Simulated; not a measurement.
## A trial form of GeSb2Te4

The calculation used DFT PBE, scalar-relativistic, plane waves, PAW. Cutoff 420 eV, Gaussian smearing, Γ-centred meshes. Cell and atoms relax first on a coarse mesh, the cell is then made exact in the group found at 0.06 to 0.08 Å, and last on a converged mesh; the steps can't lower the symmetry of their start. No spin polarisation.

The guess for GeSb2Te4 was proposed by analogy with related compounds (P4/mmm, No. 123). Its size is a guess.

```xyz
7
Lattice="5.9200 0.0000 0.0000 0.0000 5.9200 0.0000 0.0000 0.0000 5.9200" Properties=species:S:1:pos:R:3 pbc="T T T"
Ge    0.0000    0.0000    0.0000
Sb    0.0000    2.9600    2.9600
Sb    2.9600    0.0000    2.9600
Te    0.0000    2.9600    0.0000
Te    2.9600    0.0000    0.0000
Te    0.0000    0.0000    2.9600
Te    2.9600    2.9600    2.9600
```

Energies over the elements count from the elements' standard structures at the same level, with no fitted energy shifts.

Problem. Which structure results?

Solution. The symmetry stays P4/mmm (No. 123). The volume per atom grows by 9.8 %, from 29.6 to 32.5 Å³. The shortest distance goes from 2.96 Å (Ge–Te and Sb–Te) to 3.03 Å (Ge–Te and Sb–Te). Conventional cell: a = 6.127 Å, c = 6.067 Å. Ge has 6 Te at 3.03–3.06 Å; Sb has 6 Te at 3.03–3.06 Å; Te on a site of symmetry mmm has 2 Sb at 3.03 Å and 2 Ge at 3.06 Å; around Te on a site of symmetry 4/mmm lie 2 Ge at 3.03 Å and 4 Sb at 3.06 Å; Te on a second site of symmetry 4/mmm is surrounded by 4 Sb at 3.06 Å.

```xyz
7
Lattice="6.1271 0.0000 0.0000 0.0000 6.1271 0.0000 0.0000 0.0000 6.0668" Properties=species:S:1:pos:R:3 pbc="T T T"
Ge    0.0000    0.0000    0.0000
Sb    0.0000    3.0635    3.0334
Sb    3.0635    0.0000    3.0334
Te    0.0000    3.0635    0.0000
Te    3.0635    0.0000    0.0000
Te    0.0000    0.0000    3.0334
Te    3.0635    3.0635    3.0334
```

Problem. Give its energy and gap.

Solution. The energy over the elements is +0.06 eV/atom. The gap on the 6×6×6 mesh of the 7-atom cell is 0 eV (a metal).

The separate elements lie lower, so it is unstable against them.

The last run used Gaussian smearing of 0.10 eV. Spin–orbit coupling, which can matter for Sb and Te, is left out. The reference form of Te is held partly by dispersion forces, which this level lacks. A structure relaxed within its symmetry needn't be a true minimum. Another cell of the same search, in R-3m, lies 175 meV/atom lower, so this cell isn't the stable form at this level.

Timing: 3 of the runs behind this (PBE cell relaxation; inputs of 7 atoms) took 28 s to 11 min of wall time each, on one thread of Intel Xeon at 2.7 GHz. Launch command: `dft run input.yaml --threads 1 --pin off --max-ram 2560MiB --backend cpu --events-out ev --progress --plain --runs-dir out`. The hosts were shared with other jobs. The program was a development build.
